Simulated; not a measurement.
A crystal relaxed with r2SCAN in a PAW code has space group P-4m2 (No. 115) and a = 2.983 Å, c = 4.816 Å.

| atom | site | x | y | z |
| --- | --- | --- | --- | --- |
| Be | 1a | 0.0000 | 0.0000 | 0.0000 |
| Xx | 2g | 0.0000 | 0.5000 | 0.1730 |
| Cd | 1c | 0.5000 | 0.5000 | 0.5000 |

The r2SCAN gap is direct at Γ: 1.41 eV. The HSE06 gap is direct at Γ: 2.43 eV. PBE gives a direct gap of 1.00 eV at Γ. Meshes: r2SCAN 8×8×6, HSE06 6×6×4, PBE 8×8×6. r2SCAN's ε∞ is 4.3 along x and y, 4.7 along z.

Problem. Which element is Xx?
A. O
B. S
C. Te
D. Se

Solution. A. Xx is O: an ordered 4-atom cell of BeCdO2 on the zincblende lattice (P-4m2). Be has 4 O at 1.71 Å; O has 2 Be at 1.71 Å and 2 Cd at 2.17 Å; Cd has 4 O at 2.17 Å.

No spin polarisation and no zero-point or thermal motion; the cell was built from a prototype and may be hypothetical.

The runs are scalar-relativistic, without spin-orbit coupling.

The meshes of the hybrids are coarse, so their gaps aren't converged to the digits shown.

Time and hardware: 7 timed runs behind this (inputs of 4 atoms) took 5.3 s to 1.8 min of wall time each (median 43 s), on 2 threads of Arm Neoverse V1. Of these: PBE band structure, 5.3 s; HSE06 single point, 62 s. This isn't a like-for-like benchmark. The hosts were shared with other jobs. The program was a development build.
